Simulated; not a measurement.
The base level is the program, DFT PBE, scalar-relativistic, plane waves, PAW. All cells share a 420 eV cutoff and Γ-centred k meshes spaced about 0.3 Å⁻¹ or finer (0.25 for metals, 2π included). No spin polarisation.

Structures of Ba₂Nb₂SiN₂, relaxed with PBE:

A.

```
Ba Nb Si N
1.0
     3.78544   -3.51974    0.00000
     3.78544    3.51974    0.00000
    -0.16536    0.00000    6.08832
Ba Nb Si N
2 2 1 2
Cartesian
  3.7854 0.0000 0.0000
  0.0000 0.0000 0.0000
  1.8100 1.7599 3.0442
  1.8100 -1.7599 3.0442
  3.7028 0.0000 3.0442
  5.5613 0.0000 4.0674
  1.8443 0.0000 2.0210
```

B.

```
Ba Nb Si N
1.0
     4.39507    0.00000    0.00000
    -2.19754    3.80625    0.00000
     0.00000    0.00000   12.28063
Ba Nb Si N
2 2 1 2
Direct
  0.00000 0.00000 0.21718
  0.00000 0.00000 0.78282
  0.33333 0.66667 0.56758
  0.66667 0.33333 0.43242
  0.00000 0.00000 0.50000
  0.33333 0.66667 0.71879
  0.66667 0.33333 0.28121
```

With PBE the energies per atom relative to A are: B −515 meV.

Question: What do the differences become with r2SCAN (500 eV) at these PBE geometries?

Answer: The order stays B < A.

```
cell  group  coarse PBE screen (meV/atom, to 10)  PBE, fine mesh (meV/atom)  r2SCAN at the PBE cell (meV/atom)  r2SCAN pressure (GPa)  gap PBE (eV)  gap r2SCAN (eV)
   A   C2/m                                    0                          0                                  0                   -0.7          0.00             0.00
   B  P-3m1                                 -510                       -515                               -546                   -0.4          0.00             0.00
```

Energies count from A, gaps are read on the mesh, and pressure is positive in compression.

A magnetic state wasn't ruled out in cells without spin, among them P-3m1. With atoms moved at random, B came back. A had no clear such test and can be a saddle point.

Wall times, where recorded: r2SCAN single point (2 runs, 7 atoms), 65 to 80 s each on one thread; PBE cell relaxation (2 runs, 7 atoms), 3.4 to 4.9 min each on one thread; PBE phonon run, 17 min on 3 threads. They ran on Arm Neoverse V1. Launch command of the longest: `dft run input.yaml --threads 3 --pin off --max-ram 7680MiB --backend cpu --events-out ev --progress --plain --runs-dir out`. The times give a sense of scale, and aren't a controlled comparison. The hosts were shared with other jobs. The program was a development build.
